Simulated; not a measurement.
Run record: MnNbAsPt5F3

We look at MnNbAsPt5F3: an unrelaxed stack of two materials, with 11 atoms per cell.

All numbers below come from DFT, PBE+U, PAW, plane waves, scalar-relativistic (development build ahead of 0.2.0).

Input file:

```yaml
crystal:
  lattice:
    - [3.892502, -0.018865, -0.015063]
    - [0.018865, -3.871261, -0.011987]
    - [-0.044352, 0.035296, 11.401401]
  atoms:
    - { symbol: Pt, position: [0.404823, 0.491935, 0.098597] }
    - { symbol: Pt, position: [0.913091, 0.924169, 0.077782] }
    - { symbol: Pt, position: [0.424733, 0.477438, 0.361941] }
    - { symbol: Pt, position: [0.930917, 0.888522, 0.364153] }
    - { symbol: Pt, position: [0.901495, 0.429099, 0.540819] }
    - { symbol: As, position: [0.935581, 0.43792, 0.226833] }
    - { symbol: Mn, position: [0.461566, 0.960402, 0.529853], spin: 4.5 }
    - { symbol: Nb, position: [0.858588, 0.065819, 0.871534], spin: 1.0 }
    - { symbol: F, position: [0.843127, 0.576366, 0.882724] }
    - { symbol: F, position: [0.401591, 0.089131, 0.872907] }
    - { symbol: F, position: [0.855657, 0.136706, 0.706404] }
magnetization:
  spin_polarized: true
hamiltonian:
  xc: pbe
  pseudopotentials: { kind: paw }
  hubbard: { sites: [{ species: Mn, l: d, u_eff: 5.5 }] }
basis:
  ecutwfc: 420
kpoints:
  mp_grid: { grid: [4, 4, 2] }
scf:
  occupations: { method: gaussian, width: 0.05 }
  lower_state_search: "off"
output:
  forces: true
  stress: true
  write_density: true
  write_potential: true
  elf: true
  volumetric_format: npy
```

Launched as:
```sh
dft run input.yaml --threads 2 --pin off --max-ram 5120MiB --backend cpu --events-out ev --progress --plain --runs-dir out
```

What the program printed (shortened):

```
Pt: projections on atomic orbitals take those of the free atom [Kr 4d10 4f14] 5s2 5p6 5d9 6s1, of charge +0.00 (hamiltonian.pseudopotentials.projection_atoms); the dataset's partial waves leave at most 9.1e-5 of an orbital's norm unspanned inside its sphere
As: projections on atomic orbitals take those of the free atom [Ar] 3d10 4s2 4p3, of charge +0.00 (hamiltonian.pseudopotentials.projection_atoms); the dataset's partial waves leave at most 1.7e-6 of an orbital's norm unspanned inside its sphere
Mn: projections on atomic orbitals take those of the free atom [Ne] 3s2 3p6 3d5 4s2, of charge +0.00 (hamiltonian.pseudopotentials.projection_atoms); the dataset's partial waves leave at most 9.0e-7 of an orbital's norm unspanned inside its sphere
Nb: projections on atomic orbitals take those of the free atom [Ar 3d10] 4s2 4p6 4d4 5s1, of charge +0.00 (hamiltonian.pseudopotentials.projection_atoms); the dataset's partial waves leave at most 4.9e-6 of an orbital's norm unspanned inside its sphere
F: projections on atomic orbitals take those of the free atom [He] 2s2 2p5, of charge +0.00 (hamiltonian.pseudopotentials.projection_atoms); the dataset's partial waves leave at most 1.6e-8 of an orbital's norm unspanned inside its sphere
Pseudopotentials: kind: paw
Pseudopotential: Pt, paw, valence charge 18, recommended cutoff 420 eV (normal), Pt.paw
Pseudopotential: As, paw, valence charge 15, recommended cutoff 420 eV (normal), As.paw
Pseudopotential: Mn, paw, valence charge 15, recommended cutoff 420 eV (normal), Mn.paw
Pseudopotential: Nb, paw, valence charge 13, recommended cutoff 420 eV (normal), Nb.paw
Pseudopotential: F, paw, valence charge 7, recommended cutoff 420 eV (normal), F.paw
Functional definition: PBE
Crystal: 11 atoms, lattice volume = 171.798 Å³
Basis set: ecut = 420 eV, 3373 PW (Γ), exchange–correlation on 54×54×160 points (8 copies of the dense FFT grid, shifted against one another)
Bands: 96, of which v1, the nominal top of the filled ones, is band 77 counted from 1 (76 counted from 0)
Symmetry: 1 space group operations
Space group: P1 (ITA 1), of the structure as read, at distance tolerance 5.6e-5 Å
Magnetic group: BNS 1.1 (UNI 1), of the structure as read, at distance tolerance 5.6e-5 Å
k-points: 20 of 32 (time reversal used)
Non-local potential: Pt, projectors of the file, l = 0: 3, l = 1: 2, l = 2: 2, l = 3: 1
Non-local potential: As, projectors of the file, l = 0: 2, l = 1: 2, l = 2: 3, l = 3: 1
Non-local potential: Mn, projectors of the file, l = 0: 3, l = 1: 2, l = 2: 3, l = 3: 1
Non-local potential: Nb, projectors of the file, l = 0: 3, l = 1: 2, l = 2: 2, l = 3: 1
Non-local potential: F, projectors of the file, l = 0: 2, l = 1: 2, l = 2: 1
Initial density: superposition of atomic densities (chi_scale 0.1, normalization cell, long waves kept whole (reshape's long-wave potential 6.66 eV rms))
Starting moments: Σ|m| = 5.5 μB on 2 of 11 sites
Initial wavefunctions: pseudopotential atomic-orbital guess
Functional: x = pbe(κ = 0.804, μ = 0.2195149727645171), c = pbe(β = 0.06672455060314922)
SCF iter   1: F=—  HF=-78582.833641 eV  |F-HF|=—  |Δ(HF+E_count)|=         —  Δρ=4.27e-1 (↑3.11e-1 ↓4.27e-1)  dr2=4.57e3  dr2_m=2.30e1  M=0.397 μB ∫|m|=0.525 μB  β_m=0.30  ethr=3.10e-3  ⟨swp⟩=11.9  Hψ=22066  notcnv=0  defer=41
preconditioner: auto → Kerker (q_TF=auto, 2.679 Å⁻¹)  [metal: Δε(μ)=0.037 eV  Ē_g=14.269 eV  σ=0.050 eV  W_gap=0.40  n_scr=56 (ndim 8)  ℏωp=27.5 eV  f_vac=0.072  D(μ)=2.01/eV (n_scr^D=4)]
spin=Collinear: Kerker preconditioning applied to the charge; magnetization (m = ρ↑ − ρ↓) channel mixes plain (no charge-response kernel on spin).
SCF iter   2: F=—  HF=-78405.441323 eV  |F-HF|=—  |Δ(HF+E_count)|=    1.77e2  Δρ=1.22e-1 (↑1.22e-1 ↓1.22e-1)  dr2=5.64e2  dr2_m=7.45e-1  M=3.840 μB ∫|m|=4.159 μB  β_m=0.30  ethr=3.10e-3  ⟨swp⟩=5.5  Hψ=12022  notcnv=0  defer=474
SCF iter   3: F=—  HF=-78384.455497 eV  |F-HF|=—  |Δ(HF+E_count)|=    2.10e1  Δρ=7.06e-2 (↑7.06e-2 ↓6.60e-2)  dr2=4.95e2  dr2_m=4.37e-1  M=3.843 μB ∫|m|=4.101 μB  β_m=0.30  ethr=3.10e-3  ⟨swp⟩=4.4  Hψ=9155  notcnv=0  defer=459
SCF iter   4: F=—  HF=-78365.615121 eV  |F-HF|=—  |Δ(HF+E_count)|=    1.88e1  Δρ=6.32e-2 (↑6.32e-2 ↓6.20e-2)  dr2=1.45e2  dr2_m=1.15e0  M=4.520 μB ∫|m|=4.758 μB  β_m=0.30  ethr=3.10e-3  ⟨swp⟩=4.3  Hψ=7594  notcnv=0  defer=486
SCF iter   5: F=—  HF=-78355.595431 eV  |F-HF|=—  |Δ(HF+E_count)|=    1.00e1  Δρ=4.24e-2 (↑4.24e-2 ↓4.14e-2)  dr2=6.69e1  dr2_m=1.14e0  M=4.802 μB ∫|m|=4.941 μB  β_m=0.30  ethr=3.10e-3  ⟨swp⟩=5.3  Hψ=7718  notcnv=0  defer=438
SCF iter   6: F=—  HF=-78349.676612 eV  |F-HF|=—  |Δ(HF+E_count)|=    5.92e0  Δρ=4.52e-2 (↑4.52e-2 ↓4.35e-2)  dr2=2.27e1  dr2_m=8.04e-1  M=5.026 μB ∫|m|=5.106 μB  β_m=0.30  ethr=3.10e-3  ⟨swp⟩=7.9  Hψ=9432  notcnv=0  defer=442
SCF iter   7: F=—  HF=-78347.990064 eV  |F-HF|=—  |Δ(HF+E_count)|=    1.69e0  Δρ=2.33e-2 (↑2.12e-2 ↓2.33e-2)  dr2=2.53e1  dr2_m=3.59e-1  M=5.002 μB ∫|m|=5.077 μB  β_m=0.30  ethr=3.10e-3  ⟨swp⟩=4.9  Hψ=7161  notcnv=0  defer=433
SCF iter   8: F=—  HF=-78346.817583 eV  |F-HF|=—  |Δ(HF+E_count)|=    1.17e0  Δρ=4.26e-2 (↑4.26e-2 ↓4.16e-2)  dr2=6.14e1  dr2_m=2.18e-1  M=4.827 μB ∫|m|=5.020 μB  β_m=0.30  ethr=3.10e-3  ⟨swp⟩=9.1  Hψ=10189  notcnv=0  defer=458
[... 16 iterations left out ...]
SCF iter  25: F=—  HF=-78344.388936 eV  |F-HF|=—  |Δ(HF+E_count)|=   1.20e-5  Δρ=3.72e-5 (↑2.35e-5 ↓3.72e-5)  dr2=9.18e-6  dr2_m=1.12e-6  M=5.089 μB ∫|m|=5.177 μB  β_m=0.73  ethr=1.93e-9  ⟨swp⟩=3.0  Hψ=6780  notcnv=0  defer=439
SCF iter  26: F=—  HF=-78344.388944 eV  |F-HF|=—  |Δ(HF+E_count)|=   8.22e-6  Δρ=2.25e-5 (↑1.67e-5 ↓2.25e-5)  dr2=6.61e-6  dr2_m=3.55e-7  M=5.099 μB ∫|m|=5.187 μB  β_m=0.88  ethr=1.93e-9  ⟨swp⟩=3.1  Hψ=7836  notcnv=0  defer=439
SCF iter  27: F=—  HF=-78344.388947 eV  |F-HF|=—  |Δ(HF+E_count)|=   2.78e-6  Δρ=1.24e-5 (↑1.20e-5 ↓1.24e-5)  dr2=3.62e-6  dr2_m=5.66e-8  M=5.107 μB ∫|m|=5.195 μB  β_m=0.82  ethr=1.93e-9  ⟨swp⟩=2.8  Hψ=6321  notcnv=0  defer=439
SCF iter  28: F=—  HF=-78344.388947 eV  |F-HF|=—  |Δ(HF+E_count)|=   3.95e-8  Δρ=6.47e-6 (↑6.10e-6 ↓6.47e-6)  dr2=5.18e-7  dr2_m=4.31e-8  M=5.107 μB ∫|m|=5.195 μB  β_m=0.91  ethr=1.93e-9  ⟨swp⟩=2.0  Hψ=4279  notcnv=0  defer=439
SCF iter  29: F=—  HF=-78344.388947 eV  |F-HF|=—  |Δ(HF+E_count)|=   2.13e-7  Δρ=5.19e-6 (↑4.85e-6 ↓5.19e-6)  dr2=4.34e-7  dr2_m=1.99e-8  M=5.107 μB ∫|m|=5.195 μB  β_m=0.95  ethr=3.36e-10  ⟨swp⟩=2.1  Hψ=6247  notcnv=0  defer=439
SCF iter  30: F=—  HF=-78344.388947 eV  |F-HF|=—  |Δ(HF+E_count)|=   1.36e-7  Δρ=3.71e-6 (↑2.99e-6 ↓3.71e-6)  dr2=1.43e-7  dr2_m=8.11e-9  M=5.108 μB ∫|m|=5.196 μB  β_m=0.93  ethr=2.82e-10  ⟨swp⟩=2.2  Hψ=6254  notcnv=0  defer=439
SCF iter  31: F=-78344.388947 eV  HF=-78344.388947 eV  |F-HF|=1.64e-8  |Δ(HF+E_count)|=   2.73e-8  Δρ=2.26e-6 (↑2.26e-6 ↓2.04e-6)  dr2=2.81e-8  dr2_m=4.47e-9  M=5.108 μB ∫|m|=5.196 μB  ethr=6.49e-11  ⟨swp⟩=23.1  Hψ=34806  notcnv=0
the last iteration of the SCF fills more bands at one k-point than at another: 79 at σ=↑ k=0 and 81 at σ=↑ k=7; 74 at σ=↓ k=0 and 75 at σ=↓ k=2 (a band counts as filled where it holds over half of its capacity, the bands of one level by their mean; [...]
SCF 1 converged in 31 iterations: F = -78344.388947 eV  dr2 = 2.81e-8
  greatest PAW one-centre occupation: 1.003 electrons in one spin orbital (limit 2), on the Mn atom at site 6 (counted from 0), in its partial waves of l = 1
SCF converged after 31 iterations
Magnetization: 5.1077 μB (79.5539 up, 74.4461 down)
Absolute magnetization: 5.1986 μB (∫|ρ↑−ρ↓|, with the PAW one-centre terms)
Spin contamination: 0.0484 ħ² per cell (⟨S²⟩ above its minimum at these occupations)
Per-site moments (μB) at R_I (Å): [(0.0098, 0.9735), (0.0031, 1.0003), (0.0577, 1.0086), (0.0487, 0.9639), (0.0963, 0.9143), (0.0006, 0.9639), (4.3744, 1.0349), (0.0231, 0.7344), (0.0019, 0.7843), (0.0022, 0.7344), (0.0187, 0.7855)]
Free energy (F): -78344.388947 eV
Harris-Foulkes:  -78344.388947 eV  (|F-HF|=1.64e-8)
Internal energy: -78344.382869 eV  (E = F + TS)
E sigma→0 (E₀):  -78344.385908 eV
Entropy (-TS):   -0.006078 eV (-0.553 meV/atom)
Fermi energy:    15.840315 eV
--- Per-component energies (eV) ---
  E_band       = -1834.661384
  E_kinetic    = 4635.864167
  E_local      = -21052.326366  (includes V_loc(G=0)·N_el)
  E_nonlocal   = 927.384430
  E_hartree    = 8882.911765
  E_xc         = -1920.240571
  E_vxc        = -2263.425901  (∫ρ·V_xc dr)
  E_hubbard    = 0.851460  (on-site DFT+U / exact-exchange correction)
  E_vhub       = -12.777215  (the Hubbard potential's part of the band-sum identity)
  E_paw        = -54093.737542  (= ΣΔE_a)
  E_vpaw       = -1835.197368  (= ΣTr[D̂ρ^β])
  E_aug_tail   = 0.007224  (compensation charges beyond the density's cutoff)
  E_ewald      = -15725.097438
  E_smearing   = -0.006078  (= −TS)
  E_closure    = -0.000000  (closes the sum)
  Σ components = -78344.388947   (vs F -78344.388947, Δ=0.00e0)
--- Forces (eV/Å), atoms counted from 1 ---
  atom   1  Pt     1.19960764     1.90151422    -0.33027547
  atom   2  Pt    -0.22678288    -3.48334493     1.13783512
  atom   3  Pt     0.67061463     3.60809704     0.34343963
  atom   4  Pt    -0.33083801    -5.04393877     0.30546050
  atom   5  Pt     1.41618960    -0.99691273    -0.49912755
  atom   6  As    -1.05603421     2.37602518    -0.49936471
  atom   7  Mn    -1.46185241     0.48856987     0.62105441
  atom   8  Nb     4.59341937    -1.11244162     3.79206017
  atom   9  F      0.17156172     1.86922205    -2.24386433
  atom  10  F     -5.31062606     0.30224427    -1.46532788
  atom  11  F      0.33481246     0.09098543    -1.16208268
  max |Σ_I F_I| component: 1.93e-4 eV/Å
--- Stress (GPa, compression-positive) ---
       25.680095       0.730127      -0.454848
        0.730126      21.996038      -2.194899
       -0.454848      -2.194899      21.521136
  P = ⅓ Tr σ = 23.0658 GPa (230.658 kbar)
--- Band table (eV; the first three rows and the last of 40) ---
k-point 0 ↑: bands = ["-82.8911", "-82.8646", "-82.7269", "-82.3156", "-81.9476", "-66.5422", "-41.3924", "-37.3991", "-37.3501", "-37.3258", "-37.1567", "-37.1016", "-37.0782", "-36.9677", "-36.9137", "-36.8431", "-36.7513", "-36.4552", "-36.4274", "-36.3642", "-36.2205", "-36.1598", "-35.3325", "-35.2507", "-35.2294", "-20.9779", "-20.9737", "-20.9659", "-20.9525", "-20.9371", "-18.0605", "-17.8316", "-17.6178", "-11.4828", "-11.3833", "-9.9158", "1.9286", "6.2500", "6.8641", "7.1532", "7.2735", "7.3211", "7.6987", "7.8320", "7.9392", "8.2064", "8.2441", "8.4708", [...]
k-point 1 ↑: bands = ["-82.8911", "-82.8646", "-82.7269", "-82.3156", "-81.9476", "-66.5422", "-41.3924", "-37.3991", "-37.3501", "-37.3258", "-37.1567", "-37.1016", "-37.0782", "-36.9677", "-36.9137", "-36.8431", "-36.7513", "-36.4552", "-36.4274", "-36.3642", "-36.2205", "-36.1598", "-35.3325", "-35.2507", "-35.2294", "-20.9779", "-20.9737", "-20.9659", "-20.9525", "-20.9371", "-18.0605", "-17.8316", "-17.6179", "-11.4828", "-11.3834", "-9.9158", "1.9261", "6.4519", "6.6397", "7.1663", "7.2109", "7.3383", "7.7153", "7.8306", "7.9355", "8.2220", "8.2473", "8.4852", [...]
k-point 2 ↑: bands = ["-82.8906", "-82.8645", "-82.7279", "-82.3158", "-81.9470", "-66.5422", "-41.3890", "-37.3828", "-37.3482", "-37.3140", "-37.1543", "-37.0891", "-37.0649", "-36.9754", "-36.9267", "-36.8605", "-36.7722", "-36.4561", "-36.4383", "-36.3632", "-36.2200", "-36.1583", "-35.3322", "-35.2528", "-35.2336", "-20.9784", "-20.9738", "-20.9653", "-20.9521", "-20.9373", "-18.0871", "-18.0462", "-17.6815", "-11.3823", "-10.7598", "-9.9104", "2.2092", "5.8918", "6.5543", "6.8536", "7.0410", "7.4011", "7.4406", "7.5302", "7.9244", "8.2744", "8.3847", "8.6640", [...]
k-point 19 ↓: bands = ["-82.8627", "-82.8524", "-82.6897", "-82.3105", "-81.8748", "-61.6524", "-41.3434", "-37.4492", "-37.3641", "-37.1905", "-37.1424", "-37.1113", "-37.0309", "-36.9832", "-36.9077", "-36.7699", "-36.7099", "-36.4471", "-36.3969", "-36.2749", "-36.1380", "-36.0811", "-30.5234", "-30.4688", "-30.4473", "-20.9786", "-20.9758", "-20.9628", "-20.9510", "-20.9378", "-18.5384", "-18.2869", "-17.6371", "-10.0382", "-10.0237", "-9.8482", "2.9838", "4.3946", "5.0238", "5.6280", "6.5072", "6.5786", "7.0047", "8.2127", "8.4012", "8.6160", "8.6786", "8.7777", [...]
```

A static U favours moments and orbital order; the result depends on U and need not be the measured state. With one magnetic atom in the cell its copies can only be parallel; orders in a larger cell may lie lower. Only one magnetic start was run, with no search, so the state need not be the lowest.

The run took 2.3 min on 2 threads of Arm Neoverse V1, on a shared host, peak memory 0.93 GiB.
